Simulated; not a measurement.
The calculation used an electronic-structure code, DFT PBE, scalar-relativistic, plane waves, PAW. All cells share a 420 eV cutoff and Γ-centred k meshes spaced at most about 0.3 Å⁻¹ (about 0.25 or finer for metals, 2π included). No spin polarisation.

All energies are static (0 K, no zero-point motion).

Two relaxed structures of SiHg:

A.

```
Si Hg
1.0
     3.44891    0.00000    0.00000
     0.00000    3.44891    0.00000
     0.00000    0.00000    3.44891
Si Hg
1 1
Direct
  0.50000 0.50000 0.50000
  0.00000 0.00000 0.00000
```

B.

```
Si Hg
1.0
     0.00000    2.76756    2.76756
     2.76756    0.00000    2.76756
     2.76756    2.76756    0.00000
Si Hg
1 1
Cartesian
  0.0000 0.0000 0.0000
  2.7676 2.7676 2.7676
```

Problem. Which form is favoured at zero pressure, and by what margin per atom?

Solution. B is lower, by 106 meV/atom. A has the caesium chloride type, space group Pm-3m (No. 221), 20.5 Å³/atom and no gap on its mesh; B has the rock salt type, space group Fm-3m (No. 225), 21.2 Å³/atom and no gap. Counting Si atoms around Hg (those within 1.25 times the shortest such distance or 1.15 times the sum of covalent radii; the shortest distance is added where it is long for a bond), A has Hg 8 from 3.0 Å and B has Hg 6. The lower one is the more open, so pressure narrows the difference. Even the lower one lies +0.53 eV/atom against the reference forms of the elements (uncorrected), so neither is stable at this level. Both come from invented guesses. The lowest form computed isn't among them: it has space group Cmcm (No. 63), 23.6 Å³/atom and lies 0.30 eV/atom below the best shown.

These runs have no spin–orbit coupling, which can matter for Hg. Cells relaxed within their symmetry can be saddle points. Some types were kept out of the candidates beforehand, so the set may lack a known form.
